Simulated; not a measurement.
Calculated ¹⁷O NMR of the central transition for CaRh2O4

Cell: a structure deposited in the COD, ions relaxed with PBE at fixed cell.

Space group Pnma (No. 62); a = 9.0354, b = 3.0340, c = 10.7062 Å.

| site | Wyckoff | site symmetry | x | y | z |
| --- | --- | --- | --- | --- | --- |
| Ca | 4c | .m. | 0.2350 | 0.2500 | 0.3387 |
| Rh5 | 4c | .m. | 0.0919 | 0.2500 | 0.5983 |
| Rh9 | 4c | .m. | 0.0532 | 0.2500 | 0.1165 |
| O13 | 4c | .m. | 0.3056 | 0.2500 | 0.6682 |
| O17 | 4c | .m. | 0.3815 | 0.2500 | 0.9700 |
| O21 | 4c | .m. | 0.4556 | 0.2500 | 0.2139 |
| O25 | 4c | .m. | 0.0906 | 0.2500 | 0.9273 |

One atom of each set is listed.

Level of theory: DFT, r2SCAN, plane waves and PAW, scalar-relativistic, 500 eV cutoff, Γ-centred 3×7×2 k-points, Fermi–Dirac smearing 0.02 eV.

¹⁷O has I = 5/2 and Q = -25.58 mb (Pyykkö 2018); at 7.05 T its Larmor frequency is ν₀ = 40.7 MHz. Only the quadrupole interaction is simulated: positions count from each site's isotropic chemical shift, and J coupling is left out, as are shift anisotropy and dipolar coupling, which fast spinning averages.

Simulated pattern of one O site (fast magic-angle spinning, Gaussian broadening 0.1 kHz):

```tsv
offset (kHz)	height
-2.724	0
-2.635	2
-2.545	7
-2.456	9
-2.366	9
-2.276	9
-2.187	10
-2.097	11
-2.008	23
-1.918	32
-1.828	35
-1.739	38
-1.649	42
-1.560	51
-1.470	82
-1.380	100
-1.291	79
-1.201	71
-1.112	69
-1.022	70
-0.932	75
-0.843	89
-0.753	97
-0.664	77
-0.574	64
-0.484	57
-0.395	53
-0.305	49
-0.216	45
-0.126	30
-0.036	4
0.053	0
```

**Question.** Which |C_Q| and η does the pattern imply?

**Answer.** The pattern spans 2.50 kHz before broadening and its centre of gravity is at -1.08 kHz, which fixes P_Q; the places of the horns and steps fix η. That gives P_Q = 2.70 MHz, |C_Q| = 2.61 MHz and η = 0.47, the values that the calculation gives site O17 (3 Rh at 2.04–2.06 Å, 2 Ca at 2.32 Å). The other sites have |C_Q| = 4.42, 7.85, 2.39 MHz. The sign of C_Q can't be read from the pattern.

At this cell the r2SCAN pressure is 7 GPa (principal stresses up to 12 GPa in size), so with r2SCAN the cell would grow if it were relaxed. Without spin–orbit coupling (the program notes it for Rh) the gradients can shift by some per cent, and by up to a factor of two, as the program warns.

Hardware: 1 thread of Arm Neoverse V1 (aarch64; 8 cores open to the job, memory cap 3.0 GiB, no GPU), a shared host with a load of 0.4 a core. Wall time 2.7 min, CPU time 2.7 min, peak memory 1.5 GiB.
